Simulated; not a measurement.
# TlB (P1): convergence with ecutrho ratio

Aim: find how far ecutrho ratio must go before the results for TlB settle, at PBE. This setting moves, with any that are tied to it; all else stays.

Everything below comes from runs of the program. Logs are shortened: lines on timing, memory, paths and dates and some standing lists are left out, and cuts for length are marked.

### 1 The cell of the first run

The typed cell holds 2 atoms: a = 4.119 Å, b = 4.119 Å, c = 4.119 Å, α = 60.00°, β = 60.00°, γ = 60.00°.

The cell was built by a generator and needn't be a form met in nature.

The cell isn't the ideal one: atoms moved at random, drawn with an rms of 0.05 Å.

### 2 With ecutrho ratio 4

Contents of input.yaml:

```yaml
crystal:
  lattice:
    - [0.0, 2.91228382, 2.91228382]
    - [2.91228382, 0.0, 2.91228382]
    - [2.91228382, 2.91228382, 0.0]
  atoms:
    - { symbol: Tl, position: [0.751848, 0.74676, 0.762995] }
    - { symbol: B, position: [-0.004936, 0.007198, -0.006956] }
hamiltonian:
  xc: pbe
  pseudopotentials: { kind: paw }
kpoints:
  mp_grid: { grid: [6, 6, 6] }
scf:
  occupations: { method: fermi_dirac, width: 0.1 }
output:
  forces: true
  stress: true
  eigenvalues: true
basis:
  ecutrho_ratio: 4
```

Potentials or basis: built-in PAW.

Run with:

```console
> dft run input.yaml --threads 2 --pin off --max-ram 5632MiB --backend cpu --events-out ev --progress --plain --runs-dir out
```

It took 2.2 s on 2 threads of Arm Neoverse V2, shared host; peak memory 0.36 GiB.

What came out:

| Property | Result |
| --- | --- |
| Free energy | -11596.8823 eV |
| Pressure | -5.7 GPa |
| Largest force | 0.105 eV/Å |
| Band gap on the k mesh | none (metal or under the smearing width) |

### 3 With ecutrho ratio 5

Changes to input.yaml since step 2:

```diff
@@ -20,2 +20,2 @@
 basis:
-  ecutrho_ratio: 4
+  ecutrho_ratio: 5
```

Potentials or basis: built-in PAW.

Run with:

```console
> dft run input.yaml --threads 2 --pin off --max-ram 5632MiB --backend cpu --events-out ev --progress --plain --runs-dir out
```

It took 2.2 s on 2 threads of Arm Neoverse V2, shared host; peak memory 0.37 GiB.

Results:

```yaml
Free_energy: -11596.8823 eV
Pressure: -5.7 GPa
Largest_force: 0.105 eV/Å
Band_gap_on_the_k_mesh: none (metal or under the smearing width)
```

### 4 With ecutrho ratio 6

Changes to input.yaml since step 3:

```diff
@@ -20,2 +20,2 @@
 basis:
-  ecutrho_ratio: 5
+  ecutrho_ratio: 6
```

Run with:

```console
> dft run input.yaml --threads 2 --pin off --max-ram 5632MiB --backend cpu --events-out ev --progress --plain --runs-dir out
```

Run time: 2.2 s. Hardware: 2 threads of Arm Neoverse V2, shared host; peak memory 0.38 GiB.

What came out:

```yaml
Free_energy: -11596.8823 eV
Pressure: -5.7 GPa
Largest_force: 0.105 eV/Å
Band_gap_on_the_k_mesh: none (metal or under the smearing width)
```

### 5 With ecutrho ratio 8

Changes to input.yaml since step 4:

```diff
@@ -20,2 +20,2 @@
 basis:
-  ecutrho_ratio: 6
+  ecutrho_ratio: 8
```

Run with:

```console
> dft run input.yaml --threads 2 --pin off --max-ram 5632MiB --backend cpu --events-out ev --progress --plain --runs-dir out
```

Wall time 2.3 s (2 threads of Arm Neoverse V2, shared host); peak memory 0.4 GiB.

Results (log left out):

| Property | Result |
| --- | --- |
| Free energy | -11596.8823 eV |
| Pressure | -5.7 GPa |
| Largest force | 0.105 eV/Å |
| Band gap on the k mesh | none (metal or under the smearing width) |

### 6 With ecutrho ratio 10

Changes to input.yaml since step 5:

```diff
@@ -20,2 +20,2 @@
 basis:
-  ecutrho_ratio: 8
+  ecutrho_ratio: 10
```

Potentials or basis: built-in PAW.

Run with:

```console
> dft run input.yaml --threads 2 --pin off --max-ram 5632MiB --backend cpu --events-out ev --progress --plain --runs-dir out
```

Run time: 2.4 s. Hardware: 2 threads of Arm Neoverse V2, shared host; peak memory 0.43 GiB.

It converged, with:

```
Free energy            : -11596.8823 eV
Pressure               : -5.7 GPa
Largest force          : 0.105 eV/Å
Band gap on the k mesh : none (metal or under the smearing width)
```

### 7 With ecutrho ratio 12

Changes to input.yaml since step 6:

```diff
@@ -20,2 +20,2 @@
 basis:
-  ecutrho_ratio: 10
+  ecutrho_ratio: 12
```

Potentials or basis: built-in PAW.

Run with:

```console
> dft run input.yaml --threads 2 --pin off --max-ram 5632MiB --backend cpu --events-out ev --progress --plain --runs-dir out
```

Standard output:

```text
Warning: RAYON_NUM_THREADS=2 ignored (pool sized by the plan → 2); use --threads N
Engine: dft, aarch64-unknown-linux-gnu
Pseudopotentials: kind: paw
Pseudopotential: Tl, paw, valence charge 13, recommended cutoff 420 eV (normal), Tl.paw
Pseudopotential: B, paw, valence charge 3, recommended cutoff 420 eV (normal), B.paw
Functional definition: PBE
  parameter kappa = 0.804
  parameter beta = 0.06672455060314922
  exchange = pbe_x(kappa = kappa, mu = beta*pi^2/3)
  correlation = pbe_c(beta = beta)
Crystal: 2 atoms, lattice volume = 49.400 Å³
Basis set: ecut = 420 eV, 941 PW (Γ), exchange–correlation on 96×96×96 points (8 copies of the dense FFT grid, shifted against one another)
Bands: 12, of which v1, the nominal top of the filled ones, is band 8 counted from 1 (7 counted from 0)
Symmetry: 1 space group operations
Space group: P1 (ITA 1), of the structure as read, at distance tolerance 3.7e-5 Å
k-points: 112 of 216 (time reversal used)
Non-local potential: Tl, projectors of the file, l = 0: 2, l = 1: 2, l = 2: 2, l = 3: 1
Non-local potential: B, projectors of the file, l = 0: 2, l = 1: 2, l = 2: 1
PAW form: soft (Blöchl's): semilocal exchange-correlation on the pseudo side does not see the compensation charge
PAW one-centre angular grid: Tl, 590 points (default); XC on 64 Gauss nodes
PAW one-centre angular grid: B, 110 points (default); XC on 64 Gauss nodes
Initial density: superposition of atomic densities (neutral atoms: chi_scale 0, normalization atom), corrected by the library's trained network
Initial wavefunctions: pseudopotential atomic-orbital guess
Functional: x = pbe(κ = 0.804, μ = 0.2195149727645171), c = pbe(β = 0.06672455060314922)
SCF iter   1: F=—  HF=-11596.883369 eV  |F-HF|=—  |Δ(HF+E_count)|=         —  Δρ=1.54e-3  dr2=1.31e-3  ethr=1.77e-3  ⟨swp⟩=5.6  Hψ=8015  notcnv=0
preconditioner: auto → Kerker (q_TF=auto, 2.261 Å⁻¹)  [metal: Δε(μ)=0.021 eV  Ē_g=12.628 eV  σ=0.100 eV  W_gap=0.05  n_scr=14 (ndim 8)  ℏωp=21.1 eV  f_vac=0.005  D(μ)=1.61/eV (n_scr^D=14)]
SCF iter   2: F=—  HF=-11596.882170 eV  |F-HF|=—  |Δ(HF+E_count)|=   1.20e-3  Δρ=9.23e-4  dr2=5.08e-4  ethr=8.16e-6  ⟨swp⟩=2.3  Hψ=3112  notcnv=0
SCF iter   3: F=—  HF=-11596.882278 eV  |F-HF|=—  |Δ(HF+E_count)|=   1.09e-4  Δρ=2.09e-4  dr2=2.77e-5  ethr=3.17e-6  ⟨swp⟩=2.0  Hψ=1720  notcnv=0
SCF iter   4: F=—  HF=-11596.882278 eV  |F-HF|=—  |Δ(HF+E_count)|=   6.80e-7  Δρ=7.76e-5  dr2=5.47e-6  ethr=1.73e-7  ⟨swp⟩=2.1  Hψ=1587  notcnv=0
SCF iter   5: F=—  HF=-11596.882282 eV  |F-HF|=—  |Δ(HF+E_count)|=   4.51e-6  Δρ=2.95e-5  dr2=9.65e-7  ethr=3.42e-8  ⟨swp⟩=2.2  Hψ=1604  notcnv=0
SCF iter   6: F=-11596.882283 eV  HF=-11596.882283 eV  |F-HF|=7.60e-8  |Δ(HF+E_count)|=   1.06e-6  Δρ=7.96e-6  dr2=5.19e-8  ethr=6.25e-10  ⟨swp⟩=3.2  Hψ=5398  notcnv=0
SCF 1 converged in 6 iterations: F = -11596.882283 eV  dr2 = 5.19e-8
SCF converged after 6 iterations
Free energy (F): -11596.882283 eV
Harris-Foulkes:  -11596.882283 eV  (|F-HF|=7.60e-8)
Internal energy: -11596.827563 eV  (E = F + TS)
E sigma→0 (E₀):  -11596.854923 eV
Entropy (-TS):   -0.054720 eV (-27.360 meV/atom)
Fermi energy:    5.720691 eV
--- Per-component energies (eV) ---
  E_band       = -39.555461
  E_kinetic    = 371.875524
  E_local      = -1132.451529  (includes V_loc(G=0)·N_el)
  E_nonlocal   = 330.699088
  E_hartree    = 421.423263
  E_xc         = -257.423369
  E_vxc        = -173.413385  (∫ρ·V_xc dr)
  E_paw        = -10244.993721  (= ΣΔE_a)
  E_vpaw       = -279.111976  (= ΣTr[D̂ρ^β])
  E_aug_tail   = 0.000000  (compensation charges beyond the density's cutoff)
  E_ewald      = -1085.956821
  E_smearing   = -0.054720  (= −TS)
  E_closure    = -0.000000  (closes the sum)
  Σ components = -11596.882283   (vs F -11596.882283, Δ=0.00e0)
--- Forces (eV/Å), atoms counted from 1 ---
  atom   1  Tl    -0.03000415    -0.10022922    -0.00781145
  atom   2  B      0.03000130     0.10021907     0.00781174
  max |Σ_I F_I| component: 1.02e-5 eV/Å
--- Stress (GPa, compression-positive) ---
       -5.631213      -0.028906       0.694289
       -0.028906      -5.703406       0.229407
        0.694289       0.229407      -5.621634
  P = ⅓ Tr σ = -5.6521 GPa (-56.521 kbar)
--- Band table (eV; the first three rows and the last of 112) ---
  k-point 0: bands = ["-5.2916", "-5.2766", "-5.2478", "-5.0408", "-5.0396", "-3.5932", "7.6764", "7.7331", "7.8369", "7.9198", "11.7420", "11.8700"]
  k-point 1: bands = ["-5.2981", "-5.2657", "-5.2448", "-5.0398", "-5.0371", "-3.2281", "5.6281", "7.3591", "7.5091", "8.6893", "11.5510", "12.2088"]
  k-point 2: bands = ["-5.3617", "-5.2338", "-5.2229", "-5.0228", "-5.0158", "-2.2185", "3.0083", "6.8381", "7.0214", "8.4887", "12.4752", "12.5809"]
  k-point 111: bands = ["-5.3953", "-5.1932", "-5.1884", "-5.0099", "-5.0002", "-1.1550", "1.0894", "6.5588", "6.7913", "8.5805", "12.5086", "12.9704"]
```

Run time: 2.4 s. Hardware: 2 threads of Arm Neoverse V2, shared host; peak memory 0.45 GiB.

What came out:

| Property | Result |
| --- | --- |
| Free energy | -11596.8823 eV |
| Pressure | -5.7 GPa |
| Largest force | 0.105 eV/Å |
| Band gap on the k mesh | none (metal or under the smearing width) |

### 8 The series at a glance

```
ecutrho ratio  energy less the tightest run, at zero smearing (meV/atom)  SCF cycles  CPU time (s)  peak memory (GiB)
            4                                                       0.00           6           4.3               0.36
            5                                                       0.00           6           4.3               0.37
            6                                                       0.00           6           4.3               0.38
            8                                                       0.00           6           4.4                0.4
           10                                                       0.00           6           4.6               0.43
           12                                                       0.00           6           4.7               0.45
```

Against the tightest run, the energy stays within 1 meV/atom from 4 on. The tightest run that finished is the yardstick and may itself not be fully converged.
